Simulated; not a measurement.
Computed with an electronic-structure code, DFT PBE, scalar-relativistic, plane waves, PAW. Settings: cutoff 420 eV, Γ-centred meshes spaced at most about 0.3 Å⁻¹, and about 0.25 Å⁻¹ or finer for metals (2π included), Gaussian smearing. No spin polarisation in the final relaxations.

All energies are static (0 K, no zero-point motion).

Two relaxed structures of Mg3ZnTe4:

A.

```
Mg Zn Te
1.0
     6.42900    0.00000    0.00000
     0.00000    6.42900    0.00000
     0.00000    0.00000    6.42900
Mg Zn Te
3 1 4
Direct
  0.50000 0.00000 0.00000
  0.00000 0.00000 0.50000
  0.00000 0.50000 0.00000
  0.50000 0.50000 0.50000
  0.25727 0.74273 0.25727
  0.25727 0.25727 0.74273
  0.74273 0.74273 0.74273
  0.74273 0.25727 0.25727
```

B.

```
Mg Zn Te
1.0
     4.18738    0.00000    0.00000
     0.00000    4.18738    0.00000
     0.00000    0.00000   11.90362
Mg Zn Te
3 1 4
Cartesian
  2.0937 2.0937 2.9603
  0.0000 0.0000 5.9518
  2.0937 2.0937 8.9434
  0.0000 0.0000 0.0000
  0.0000 0.0000 2.9271
  2.0937 2.0937 5.9518
  0.0000 0.0000 8.9766
  2.0937 2.0937 0.0000
```

Task: Which form is favoured at zero pressure, and by what margin per atom?

Result: A is lower, by 130 meV/atom. A has Mg and Zn ordered on zinc blende sites, space group P-43m (No. 215), 33.2 Å³/atom and a gap of 1.81 eV on its mesh; B has Mg and Zn ordered on rock salt sites, space group P4/mmm (No. 123), 26.1 Å³/atom and no gap. Counting Te atoms around Mg and Zn (those within 1.25 times the shortest such distance or 1.15 times the sum of covalent radii, 1.27 where that leaves under three), A has Mg 4, Zn 4 and B has Mg 6, Zn 6. The lower one is the more open, so pressure narrows the difference. In A, around Mg lie 4 Te at 2.81 Å; around Zn lie 4 Te at 2.70 Å; Te is surrounded by 1 Zn at 2.70 Å and 3 Mg at 2.81 Å. In B, around Mg on a site of symmetry 4mm lie 6 Te at 2.96–2.99 Å; around Zn lie 6 Te at 2.93–2.96 Å; around Te on a site of symmetry 4mm lie 1 Zn at 2.93 Å and 5 Mg at 2.96–3.02 Å; 3 more sites not described. Both come from invented guesses.

Spin–orbit coupling, which can matter for Te, is left out. Kohn–Sham gaps at this level usually fall short of measured ones. The missing spin–orbit coupling can work the other way here. Cells relaxed within their symmetry can be saddle points.

Timing: of two of the runs behind this (PBE cell relaxation; inputs of 8 atoms), the shorter took 59 s of wall time and the longer 4.7 min, on one thread of Arm Neoverse V2. Launch command: `dft run input.yaml --threads 1 --pin off --max-ram 2560MiB --backend cpu --events-out ev --progress --plain --runs-dir out`. The hosts were shared with other jobs. The program was a development build.
